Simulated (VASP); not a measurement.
Runs of VASP 6.6.1 on OC3ClH7. The cell holds a molecule in a box, 12 atoms: a = 15.189 Å, b = 15.689 Å, c = 16.189 Å, α = 90.00°, β = 90.00°, γ = 90.00°. 

```csv
level,cutoff (eV),gap on the mesh (eV),largest force (eV/Å)
PBEsol,400,(c),0.37
RPBE+D3(BJ),400,5.52,(a)
optB86b-vdW,400,5.44,0.10
RPBE,400,5.52,(b)
PBE+D3(BJ),520,5.60,0.08
```

Alike in all rows: task single point; potentials or basis VASP PAW PBE potentials, release 64 (O, C, Cl, H); no spin polarisation; cell as given; k mesh 1 × 1 × 1; smearing gaussian 0.01 eV.

Estimate the missing entries.

(a) 0.24; (b) 0.32; (c) 5.63.

Caveats: the PAW data sets were made with another functional, which shifts forces and pressure a little (some runs).

A k mesh can miss the band edges.

Not every run made on this cell is shown here.

Timing: 5 timed runs behind this (inputs of 12 atoms) needed 79 s to 13 min of wall time each (median 89 s), on 4 MPI ranks of Intel Xeon 6975P-C (Granite Rapids). The hosts were shared with other jobs, which can slow a run.
